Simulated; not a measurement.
Guessed and relaxed cells of ZrHg3

The guess for ZrHg3 is a distorted database cell: ZrHg3 type (Pm-3m) distorted into a subgroup (Fm-3m, No. 225) (largest shift (Å) 0.15).

start.cif

```cif
data_structure
_symmetry_space_group_name_H-M 'Fm-3m'
_symmetry_Int_Tables_number 225
_cell_length_a 8.8355
_cell_length_b 8.8355
_cell_length_c 8.8355
_cell_angle_alpha 90.000
_cell_angle_beta 90.000
_cell_angle_gamma 90.000
_cell_volume 689.75
loop_
_atom_site_label
_atom_site_type_symbol
_atom_site_symmetry_multiplicity
_atom_site_Wyckoff_symbol
_atom_site_fract_x
_atom_site_fract_y
_atom_site_fract_z
_atom_site_occupancy
Zr1 Zr 8 c 0.25000 0.75000 0.75000 1
Hg1 Hg 24 e 0.50000 0.00000 0.76698 1
```

Method: DFT PBE, scalar-relativistic, plane waves, PAW. Cutoff 420 eV, Gaussian smearing, Γ-centred meshes. Cell and atoms relax first on a coarse mesh and then on a finer one. In between, the cell is made exact in the group found at 0.06 Å. In metals the finer mesh still leaves noise of several meV/atom or more. The steps can't lower the symmetry of their start. Collinear spin is switched on along the way, since trial moments persisted in a coarse test.

end.cif

```cif
data_structure
_symmetry_space_group_name_H-M 'Pm-3m'
_symmetry_Int_Tables_number 221
_cell_length_a 4.4472
_cell_length_b 4.4472
_cell_length_c 4.4472
_cell_angle_alpha 90.000
_cell_angle_beta 90.000
_cell_angle_gamma 90.000
_cell_volume 87.96
loop_
_atom_site_label
_atom_site_type_symbol
_atom_site_symmetry_multiplicity
_atom_site_Wyckoff_symbol
_atom_site_fract_x
_atom_site_fract_y
_atom_site_fract_z
_atom_site_occupancy
Zr1 Zr 1 b 0.50000 0.50000 0.50000 1
Hg1 Hg 3 d 0.00000 0.00000 0.50000 1
```

The symmetry goes from Fm-3m (No. 225) to Pm-3m (No. 221), and the primitive cell from 8 to 4 atoms. The end has the Cu3Au (L1_2) type. The volume per atom grows by 2.0 %, from 21.6 to 22.0 Å³. The shortest distance goes from 2.91 Å (Hg–Hg) to 3.14 Å (Zr–Hg and Hg–Hg). The end is written in a standard setting, so origin, axes and order of atoms can differ from the start's.

| Quantity | Value |
| --- | --- |
| Volume per atom | 21.99 Å³ |
| Density | 13.08 g/cm³ |
| Energy over the elements | −0.08 eV/atom |
| Gap on the 10×10×10 mesh of the 4-atom cell | 0 eV (a metal) |
| Net moment per atom | 0.00 μB |
| Moment by site | all under 0.1 μB |

The zero of energy is the elements' standard structures at the same level; no fitted shifts are applied. The references include crystalline Hg. It lies below the elements, which doesn't yet make it stable against other compounds or structures.

The last run used collinear spin and Gaussian smearing of 0.10 eV. These runs have no spin–orbit coupling, which can matter for Hg. A structure relaxed within its symmetry needn't be a true minimum. In all, the 4 runs took 5 min on 1 thread of Intel(R) Xeon(R) Processor @ 2.50GHz (Skylake/Cascade Lake), with other jobs on the host. Site moments count only spheres around the atoms; the net moment includes the space between them.
